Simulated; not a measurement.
**Calculated with an electronic-structure code: KP, settings compared**

Input:

```yaml
crystal:
  lattice:
    - [0.05124198, 2.80867039, 2.8878642]
    - [2.84405231, 0.04464039, 2.8944658]
    - [2.80043816, 2.77165885, 0.08825352]
  atoms:
    - { symbol: K, position: [0.072958, 0.043974, 0.993236] }
    - { symbol: P, position: [0.513789, 0.523402, 0.489395] }
kpoints:
  mp_grid: { grid: [6, 6, 6], shift: [0.5, 0.0, 0.0] }
magnetization:
  spin_polarized: false
scf:
  occupations: { method: fermi_dirac }
hamiltonian:
  pseudopotentials: { kind: paw }
  xc: pbe
basis:
  ecutwfc: 420
output:
  forces: true
  stress: true
  eigenvalues: true
```

The command:

```bash
dft run input.yaml --threads 1 --pin off --max-ram 2560MiB --backend cpu --events-out ev --progress --plain --runs-dir out
```

Origin of the cell: a known structure type with other elements, at an estimated volume, so it need not be a known compound.

The smearing width isn't typed, so it takes its default of 0.1 eV.

Output of this run (shortened):

```
Pseudopotentials: kind: paw
Pseudopotential: K, paw, valence charge 9, recommended cutoff 420 eV (normal), K.paw
Pseudopotential: P, paw, valence charge 5, recommended cutoff 420 eV (normal), P.paw
Functional definition: PBE
  exchange = pbe_x(kappa = kappa, mu = beta*pi^2/3)
  correlation = pbe_c(beta = beta)
Crystal: 2 atoms, lattice volume = 44.054 Å³
Basis set: ecut = 420 eV, 885 PW (Γ), exchange–correlation on 54×60×54 points (8 copies of the dense FFT grid, shifted against one another)
Bands: 11, of which v1, the nominal top of the filled ones, is band 7 counted from 1 (6 counted from 0)
Symmetry: 1 space group operations
Space group: P1 (ITA 1), of the structure as read, at distance tolerance 3.5e-5 Å
k-points: 108 of 216 (time reversal used)
[… 4 lines left out …]
Initial density: superposition of atomic densities (neutral atoms: chi_scale 0, normalization atom), corrected by the library's trained network
Functional: x = pbe(κ = 0.804, μ = 0.219515), c = pbe(β = 0.066725)
SCF iter   1: F=—  HF=-2290.603648 eV  Δρ=2.36e-3  dr2=2.95e-3
SCF iter   2: F=—  HF=-2290.602047 eV  Δρ=1.03e-3  dr2=6.25e-4
SCF iter   3: F=—  HF=-2290.601915 eV  Δρ=3.56e-4  dr2=6.11e-5
SCF iter   4: F=—  HF=-2290.601917 eV  Δρ=1.32e-4  dr2=6.85e-6
SCF iter   5: F=—  HF=-2290.601920 eV  Δρ=2.44e-5  dr2=3.12e-7
SCF iter   6: F=-2290.601920 eV  HF=-2290.601920 eV  Δρ=4.80e-6  dr2=1.22e-8
SCF 1 converged in 6 iterations: F = -2290.601920 eV  dr2 = 1.22e-8
SCF converged after 6 iterations
Free energy (F): -2290.601920 eV
Harris-Foulkes:  -2290.601920 eV  (|F-HF|=7.46e-9)
Internal energy: -2290.468339 eV  (E = F + TS)
E sigma→0 (E₀):  -2290.535129 eV
Entropy (-TS):   -0.133581 eV (-66.790 meV/atom)
Fermi energy:    6.111258 eV
--- Per-component energies (eV) ---
  E_band       = -66.082749
  E_kinetic    = 329.965006
  E_local      = -564.710666  (includes V_loc(G=0)·N_el)
  E_nonlocal   = 48.590461
  E_hartree    = 191.909850
  E_xc         = -197.164358
  E_vxc        = -226.423844  (∫ρ·V_xc dr)
  E_paw        = -1351.907838  (= ΣΔE_a)
  E_vpaw       = -37.322852  (= ΣTr[D̂ρ^β])
  E_aug_tail   = 0.000000  (compensation charges beyond the density's cutoff)
  E_ewald      = -747.150795
  E_smearing   = -0.133581  (= −TS)
  Σ components = -2290.601920   (vs F -2290.601920, Δ=0.00e0)
--- Forces (eV/Å), atoms counted from 1 ---
  atom   1  K     -0.473816    -1.181329    -1.212125
  atom   2  P      0.473818     1.181333     1.212132
  max |Σ_I F_I| component: 6.37e-6 eV/Å
--- Stress (GPa, compression-positive) ---
       19.771616      -0.593954       1.035709
       -0.593954      23.555174      -0.913620
        1.035709      -0.913620      21.289599
  P = ⅓ Tr σ = 21.5388 GPa (215.388 kbar)
```

The same input was run again with these changes:

1. `scf.occupations.width` default → 0.1; `scf.convergence.dr2_threshold` default → 0.0001
2. `basis.ecutrho_ratio` default → 4; `hamiltonian.pseudopotentials` { kind: paw } → { kind: paw, source: jth }; `kpoints.mp_grid.grid` [6, 6, 6] → [4, 4, 4]
3. `basis.ecutwfc` 420 → "350 eV"; `kpoints.mp_grid.grid` [6, 6, 6] → [2, 2, 2]; `scf.n_extra_bands` default → 4
4. `hamiltonian.dispersion` default → d3bjatm; `scf.occupations.method` fermi_dirac → tetrahedron_uncorrected

```json
{"run": "base", "end": "converged", "SCF iterations": "6", "P (GPa)": "21.54", "max force component (eV/Å)": "1.212", "gap on mesh (eV)": "none", "moment (μB)": "–", "ΔE(σ→0) (meV/atom)": "0"}
{"run": "1", "end": "converged", "SCF iterations": "6", "P (GPa)": "21.54", "max force component (eV/Å)": "1.212", "gap on mesh (eV)": "none", "moment (μB)": "–", "ΔE(σ→0) (meV/atom)": "0.00"}
{"run": "2", "end": "converged", "SCF iterations": "8", "P (GPa)": "22.07", "max force component (eV/Å)": "1.240", "gap on mesh (eV)": "none", "moment (μB)": "–", "ΔE(σ→0) (meV/atom)": "–"}
{"run": "3", "end": "converged", "SCF iterations": "7", "P (GPa)": "22.46", "max force component (eV/Å)": "0.986", "gap on mesh (eV)": "none", "moment (μB)": "–", "ΔE(σ→0) (meV/atom)": "42.14"}
{"run": "4", "end": "converged", "SCF iterations": "6", "P (GPa)": "19.22", "max force component (eV/Å)": "1.134", "gap on mesh (eV)": "none", "moment (μB)": "–", "ΔE(σ→0) (meV/atom)": "–"}
```

Energies are compared only where functional, datasets, charge and starting cell are the same.

Not properties of the system: run 2 (too coarse or loose: `kpoints.mp_grid.grid` = [4, 4, 4]), run 3 (too coarse or loose: `basis.ecutwfc` = "350 eV", `kpoints.mp_grid.grid` = [2, 2, 2]).

Caveats of the base run: the k mesh is coarse if the cell is a metal.

Run 1: the SCF threshold is loose for forces.
Run 2: the cutoff lies below the datasets' advice.
Run 3: the cutoff lies below the datasets' advice.

Time of the base run: 5.8 s on 1 thread of Arm Neoverse V2, with other jobs on the host, peak memory 0.41 GiB, from the program's own first density.
